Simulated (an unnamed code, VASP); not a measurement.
BaO: VASP beside the unnamed code

Contents of INCAR:

```
SYSTEM = BaO
ALGO = Fast
EDIFF = 1E-7
ENCUT = 520
GGA = PE
ISIF = 2
ISMEAR = -1
LASPH = .TRUE.
LCHARG = .TRUE.
LELF = .TRUE.
LREAL = .FALSE.
LVHAR = .TRUE.
LWAVE = .FALSE.
NBANDS = 24
NELM = 100
PREC = Accurate
SIGMA = 0.02
```

KPOINTS

```
k-points
0
G
  6 6 6
  0 0 0
```

The input POSCAR:

```
BaO
1.0
    4.7030465936      0.0000000000      0.0000000000
   -2.3515232968      4.0729578252      0.0000000000
    0.0000000000      0.0000000000      5.7834998654
Ba O
2 2
Direct
    0.3333333333      0.6666666667      0.2500000000
    0.6666666667      0.3333333333      0.7500000000
    0.6666666667      0.3333333333      0.2500000000
    0.3333333333      0.6666666667      0.7500000000
```

Input for the unnamed code:

```yaml
crystal:
  lattice:
    - [4.7030465936, 0.0, 0.0]
    - [-2.3515232968, 4.0729578252, 0.0]
    - [0.0, 0.0, 5.7834998654]
  atoms:
    - { symbol: Ba, position: [0.3333333333, 0.6666666667, 0.25] }
    - { symbol: Ba, position: [0.6666666667, 0.3333333333, 0.75] }
    - { symbol: O, position: [0.6666666667, 0.3333333333, 0.25] }
    - { symbol: O, position: [0.3333333333, 0.6666666667, 0.75] }
kpoints:
  mp_grid: { grid: [6, 6, 6] }
  band_path:
    path:
      - [0.0, 0.0, 0.0]
      - [0.5, 0.0, 0.0]
      - [0.3333333333, 0.3333333333, 0.0]
      - [0.0, 0.0, 0.5]
      - [0.5, 0.0, 0.5]
      - [0.3333333333, 0.3333333333, 0.5]
    npoints: 1
hamiltonian:
  xc: pbe
scf:
  occupations: { method: fermi_dirac, width: 0.02 }
  n_extra_bands: 5
output:
  forces: true
  stress: true
  eigenvalues: true
```

Change from the starting cell: hydrostatic strain +3.7%.

Alike in both runs: task single point; functional PBE; k mesh 6 × 6 × 6; occupations fermi-dirac, width 0.02 eV; no spin polarisation.

|  | VASP | unnamed code |
| --- | --- | --- |
| version | VASP 6.6.1 | unnamed code |
| potentials or method | VASP PAW PBE potentials, release 64 (Ba_sv, O) | plane waves, PAW |
| plane-wave cutoff (eV) | 520 | 420 |
| valence electrons in the cell | 32 | 32 |

```csv
,VASP,unnamed code,unnamed code less VASP
gap on the k mesh at the Fermi level (eV),2.20,2.20,-0.003
pressure (GPa),-3.4,-4.3,-0.95
largest component of the traceless stress (GPa),0.05,0.05,+0.007
```

With one functional, cell and mesh, what is left measures potentials, basis and numerics.

Caveats: spin-orbit coupling is left out, which moves the levels of the heavy elements. A k mesh can miss the band edges.

Cost of the runs:

- unnamed code: 5 s of wall time on 4 threads (processor not recorded), started by `dft run input.yaml --threads 4 --pin off --max-ram 3686MiB --backend cpu --events-out ev --progress --plain --runs-dir out`.

Each time is that of a single run on a host shared with other jobs, which can slow it. A run may also have computed things that aren't shown. The unnamed code was a development build.
